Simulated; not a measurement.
Method: DFT PBE, scalar-relativistic, plane waves, PAW. All cells share a 420 eV cutoff and Γ-centred k meshes spaced at most about 0.3 Å⁻¹ (about 0.25 or finer for metals, 2π included). No spin polarisation in the final relaxations.

All energies are static (0 K, no zero-point motion). All come from trial cells, and lower structures may exist.

Question: These unrelaxed guesses for Zn4SiN are each relaxed within their symmetry. Order them by the energy at which they end, lowest first.
A.

```
CELL_PARAMETERS angstrom
4.20139 0.00000 0.00000
-2.10069 3.63851 0.00000
0.00000 0.00000 5.37856
ATOMIC_POSITIONS crystal
Zn 0.33333 0.66667 0.00000
Zn 0.66667 0.33333 0.00000
Zn 0.00000 0.00000 0.22605
Zn 0.00000 0.00000 0.77395
Si 0.00000 0.00000 0.50000
N 0.00000 0.00000 0.00000
```

B.

```
CELL_PARAMETERS angstrom
4.02026 0.00000 0.00000
0.00000 4.02026 0.00000
0.00000 0.00000 5.69772
ATOMIC_POSITIONS crystal
Zn 0.50000 0.00000 0.75658
Zn 0.00000 0.50000 0.24342
Zn 0.50000 0.00000 0.24342
Zn 0.00000 0.50000 0.75658
Si 0.50000 0.50000 0.50000
N 0.00000 0.00000 0.00000
```

C.

```
CELL_PARAMETERS angstrom
3.37472 0.00000 0.00000
-1.68736 2.92259 0.00000
0.00000 0.00000 7.35935
ATOMIC_POSITIONS crystal
Zn 0.33333 0.66667 0.74692
Zn 0.33333 0.66667 0.25308
Zn 0.66667 0.33333 0.74692
Zn 0.66667 0.33333 0.25308
Si 0.00000 0.00000 0.50000
N 0.00000 0.00000 0.00000
```

Answer: B (ends in P4/mmm, 0 meV/atom), C (ends in P6/mmm, 0.47 eV/atom), A (ends in P6/mmm, 0.52 eV/atom). Even the lowest end lies +0.37 eV/atom against the elements.

Cells relaxed within their symmetry can be saddle points. Some types were kept out of the candidates beforehand, so the set may lack a known form.

Run times: 3 of the runs behind this (PBE cell relaxation; inputs of 6 atoms) took 49 to 89 s of wall time each, on one thread of Intel Xeon 6975P-C (Granite Rapids). Launch command: `dft run input.yaml --threads 1 --pin off --max-ram 2560MiB --backend cpu --events-out ev --progress --plain --runs-dir out`. The hosts were shared with other jobs. The program was a development build.
